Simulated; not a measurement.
An input:

```yaml
crystal:
  lattice:
    - [2.6815700114, 0.0, 0.0]
    - [0.0, 2.6815700114, 0.0]
    - [0.0, 0.0, 2.6815700114]
  atoms:
    - { symbol: Ge, position: [0.0, 0.0, 0.0] }
hamiltonian:
  xc: r2scan
  pseudopotentials:
    kind: paw_fr
    paw:
      Ge: "pseudopotentials/Ge.paw"
basis:
  ecutwfc: 500
  fft_grid_basis: typed
kpoints:
  mp_grid: { grid: [12, 12, 12], shift: [0, 0, 0] }
magnetization:
  noncollinear: true
  spin_orbit: true
scf:
  occupations: { method: fermi_dirac, width: 0.1 }
output:
  write_density: true
  write_potential: true
  elf: true
  volumetric_format: npy
```

Output

```
Engine: dft, x86_64-unknown-linux-gnu
Pseudopotentials: kind: paw_fr
Pseudopotential: Ge, paw_fr, valence charge 14, recommended cutoff 500 eV (meta_gga) 
Functional definition: r2SCAN
  parameter k0 = 0.174
  parameter k1 = 0.065
  parameter a1 = 4.9479
  exchange = r2scan_x(k0 = k0, k1 = k1, a1 = a1)
  correlation = r2scan_c
non-collinear run that drives no moment, with spin-orbit: no starting moment large enough to seed its density (crystal.atoms[].spin), no starting occupations that ask for one, no magnetisation constraint and no magnetic field, so the semilocal B_xc is pinned to zero
Crystal: 1 atoms, lattice volume = 19.283 Å³
Basis set: ecut = 500 eV, 461 PW (Γ), exchange–correlation on 80×80×80 points (64 copies of the dense FFT grid, shifted against one another)
Bands: 22, of which v1, the nominal top of the filled ones, is band 14 counted from 1 (13 counted from 0)
Symmetry: 48 space group operations + 48 with time reversal
Magnetic group: BNS 221.93 (UNI 1595), of the structure as read, at distance tolerance 2.7e-5 Å
k-points: 84 of 1728
Projection manifold: j_resolved (fully-relativistic pseudo-atomic orbitals)
Non-local potential: Ge, projectors of the file, l = 0: 2, l = 1: 4, l = 2: 6, l = 3: 2
PAW form: soft (Blöchl's): semilocal exchange-correlation on the pseudo side does not see the compensation charge
PAW frozen core: Ge, regenerated for the run's functional (the file was generated under x = pbe(κ = 0.804, μ = 0.2195149727645171), c = pbe(β = 0.06672455060314922))
PAW one-centre angular grid: Ge, 590 points (default); XC on 269 of its mesh's 2687 points in the sphere
Initial density: superposition of atomic densities (chi_scale 0.1, normalization cell)
Initial wavefunctions: pseudopotential atomic-orbital guess
Functional: x = r2scan, c = r2scan; τ floored in thin density (d = 2e-4 eV/Å³)
iter 1 solved again at ethr=2.69e-4 eV; its pass at ethr=3.10e-3 eV (dr2=3.76e-2 eV) is discarded
SCF iter   1: F=—  HF=-4299.751008 eV  |F-HF|=—  |Δ(HF+E_count)|=         —  Δρ=2.13e-2  dr2=3.78e-2  dr2_τ=2.28e-4  dr2_m=0.00e0 (ungated)  ethr=2.69e-4  |M|=0.00e0 ∫|m|=0.00e0 μB  |m|>n=0.0e0 m-floor=0.0e0 τ_xc=0.0e0  β_m=0.30  ⟨swp⟩=1.5  Hψ=7155  notcnv=0
SCF iter   2: F=—  HF=-4299.787381 eV  |F-HF|=—  |Δ(HF+E_count)|=   3.64e-2  Δρ=1.70e-2  dr2=2.59e-2  dr2_τ=1.07e-4  dr2_m=0.00e0 (ungated)  ethr=2.69e-4  |M|=0.00e0 ∫|m|=0.00e0 μB  |m|>n=0.0e0 m-floor=0.0e0 τ_xc=0.0e0  β_m=0.52  ⟨swp⟩=2.0  Hψ=1246  notcnv=0
SCF iter   3: F=—  HF=-4299.805157 eV  |F-HF|=—  |Δ(HF+E_count)|=   1.78e-2  Δρ=2.98e-3  dr2=6.91e-4  dr2_τ=1.09e-5  dr2_m=0.00e0 (ungated)  ethr=1.85e-4  |M|=0.00e0 ∫|m|=0.00e0 μB  |m|>n=0.0e0 m-floor=0.0e0 τ_xc=0.0e0  β_m=0.57  ⟨swp⟩=2.7  Hψ=1438  notcnv=0
SCF iter   4: F=—  HF=-4299.805485 eV  |F-HF|=—  |Δ(HF+E_count)|=   3.28e-4  Δρ=6.40e-4  dr2=2.54e-5  dr2_τ=1.51e-7  dr2_m=0.00e0 (ungated)  ethr=4.94e-6  |M|=0.00e0 ∫|m|=0.00e0 μB  |m|>n=0.0e0 m-floor=0.0e0 τ_xc=0.0e0  β_m=0.61  ⟨swp⟩=2.0  Hψ=1517  notcnv=0
SCF iter   5: F=—  HF=-4299.805560 eV  |F-HF|=—  |Δ(HF+E_count)|=   7.51e-5  Δρ=1.97e-4  dr2=3.46e-6  dr2_τ=1.85e-8  dr2_m=0.00e0 (ungated)  ethr=1.81e-7  |M|=0.00e0 ∫|m|=0.00e0 μB  |m|>n=0.0e0 m-floor=0.0e0 τ_xc=0.0e0  β_m=0.76  ⟨swp⟩=3.0  Hψ=1546  notcnv=0
SCF iter   6: F=-4299.805571 eV  HF=-4299.805571 eV  |F-HF|=1.28e-7  |Δ(HF+E_count)|=   1.05e-5  Δρ=2.34e-5  dr2=5.47e-8  dr2_τ=3.36e-10  dr2_m=0.00e0 (ungated)  ethr=7.14e-10  |M|=0.00e0 ∫|m|=0.00e0 μB  |m|>n=0.0e0 m-floor=0.0e0 τ_xc=0.0e0  ⟨swp⟩=2.2  Hψ=3881  notcnv=0
SCF 1 converged in 6 iterations: F = -4299.805571 eV  dr2 = 5.47e-8
SCF converged after 6 iterations
Magnetization: |M| = 0.0000 μB,  M = (+0.0000, +0.0000, +0.0000) μB
Absolute magnetization: 0.0000 μB (∫|m|)
  site 0: m = (+0.0000, +0.0000, +0.0000) μB, |m| = 0.0000 μB  (R = 1.11 Å)
Free energy (F): -4299.805571 eV
Harris-Foulkes:  -4299.805571 eV  (|F-HF|=1.28e-7)
Internal energy: -4299.785635 eV  (E = F + TS)
E sigma→0 (E₀):  -4299.795603 eV
Entropy (-TS):   -0.019936 eV (-19.936 meV/atom)
Fermi energy:    10.409056 eV
--- Per-component energies (eV) ---
  E_band       = -128.984063
  E_kinetic    = 110.490249
  E_local      = -2199.723537  (includes V_loc(G=0)·N_el)
  E_nonlocal   = 418.206013
  E_hartree    = 964.019769
  E_xc         = -69.054935
  E_vxc        = -67.969458  (∫ρ·V_xc dr)
  E_paw        = -2029.536410  (= ΣΔE_a)
  E_vpaw       = -321.925677  (= ΣTr[D̂ρ^β])
  E_aug_tail   = 0.000015  (compensation charges beyond the density's cutoff)
  E_vtau       = 3.895480  (kinetic-family band-sum trace: ∫τ·v_τ [+ j·A + Jᵃ·Aᵃ] dr)
  E_ewald      = -1493.116200
  E_core_change = -1.070600  (= ΣΔE_core)
  E_smearing   = -0.019936  (= −TS)
  E_closure    = 0.000000  (closes the sum)
  Σ components = -4299.805571   (vs F -4299.805571, Δ=0.00e0)
--- Band table (eV; the first three rows and the last of 84) ---
  k-point 0: bands = ["-15.2349", "-15.2349", "-15.2349", "-15.2349", "-14.6392", "-14.6392", "-14.6392", "-14.6392", "-14.4978", "-14.4978", "-3.2669", "-3.2669", "17.2339", "17.2339", "17.5944", "17.5944", "17.5944", "17.5944", "20.9003", "20.9003", "20.9003", "20.9003"]
  k-point 1: bands = ["-15.2347", "-15.2347", "-15.2274", "-15.2274", "-14.6398", "-14.6398", "-14.6369", "-14.6369", "-14.5010", "-14.5010", "-3.1203", "-3.1203", "15.4997", "15.4997", "17.5044", "17.5044", "17.7374", "17.7374", "21.0286", "21.0286", "22.3905", "22.3905"]
  k-point 2: bands = ["-15.2342", "-15.2342", "-15.2086", "-15.2086", "-14.6415", "-14.6415", "-14.6290", "-14.6290", "-14.5096", "-14.5096", "-2.6818", "-2.6818", "12.5914", "12.5914", "17.9112", "17.9112", "18.1568", "18.1568", "21.4102", "21.4102", "23.5145", "23.5145"]
  k-point 83: bands = ["-15.1747", "-15.1747", "-15.1747", "-15.1747", "-14.6699", "-14.6699", "-14.4898", "-14.4898", "-14.4898", "-14.4898", "10.3954", "10.3954", "10.4283", "10.4283", "10.7000", "10.7000", "10.7000", "10.7000", "17.6628", "17.6628", "17.6628", "17.6628"]
```

Launched by

```sh
dft run input.yaml --threads 1 --pin off --max-ram 3584MiB --backend cpu --events-out ev --progress --plain --runs-dir out
```

On 1 thread of Intel(R) Xeon(R) Platinum 8259CL CPU @ 2.50GHz (Skylake/Cascade Lake) (shared host) this took about 24 s of wall time and 24 s of CPU time.
